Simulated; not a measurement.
All numbers below come from DFT PBE, scalar-relativistic, plane waves, PAW. Settings: cutoff 420 eV, Γ-centred meshes spaced at most about 0.3 Å⁻¹, and about 0.25 Å⁻¹ or finer for metals (2π included), Gaussian smearing. No spin polarisation.

All energies are static (0 K, no zero-point motion).

Problem. Which of these relaxed structures of In3TeMo3 is the lowest in energy?
A.

```
In Te Mo
1.0
     9.15258    0.00000    0.00000
    -4.57629    7.92637    0.00000
     0.00000    0.00000    4.50596
In Te Mo
6 2 6
Cartesian
  -1.0321 7.7194 1.1265
  2.6250 4.9605 1.1265
  5.6084 0.2069 3.3795
  1.9513 2.9659 3.3795
  -1.5929 3.1728 1.1265
  6.1692 4.7535 3.3795
  0.0000 5.2842 3.3795
  4.5763 2.6421 1.1265
  7.6558 0.0362 1.1265
  5.2933 6.6120 1.1265
  0.7797 1.2781 1.1265
  -0.7170 1.3143 3.3795
  3.7966 6.6483 3.3795
  -3.0795 7.8902 3.3795
```

B.

```
In Te Mo
1.0
     2.80875    1.62163    5.40014
    -2.80875    1.62163    5.40014
     0.00000   -3.24326    5.40014
In Te Mo
3 1 3
Direct
  0.31304 0.31304 0.31304
  0.68696 0.68696 0.68696
  0.00000 0.00000 0.00000
  0.50000 0.50000 0.50000
  0.00000 0.00000 0.50000
  0.50000 0.00000 0.00000
  0.00000 0.50000 0.00000
```

C.

```
In Te Mo
1.0
     4.14884    2.39534    2.34452
    -4.14884    2.39534    2.34452
     0.00000   -4.79067    2.34452
In Te Mo
3 1 3
Cartesian
  -1.5779 0.9110 1.6595
  1.5779 0.9110 1.6595
  0.0000 -1.8220 1.6595
  0.0000 0.0000 5.6598
  -1.7027 -0.9830 3.6962
  0.0000 1.9661 3.6962
  1.7027 -0.9830 3.6962
```

Solution. A. The next of these, C, lies 85 meV/atom higher. Forms: A P6_3/m; C R3m; B R-3m. Counting In or Mo atoms around Te (for each partner element, those within 1.25 times its shortest distance or 1.15 times the sum of covalent radii, where it is the nearest in units of that sum or under 1.3; a plus sign parts groups by distance over the sum of covalent radii): A has Te 3+6; C has Te 9+3; B has Te 8. All come from invented guesses. Even the lowest of the cells shown lies +0.36 eV/atom against the elements.

These runs have no spin–orbit coupling, which can matter for Te. Cells relaxed within their symmetry can be saddle points. Some candidate types were left out of the draw beforehand, so a known form may be missing.
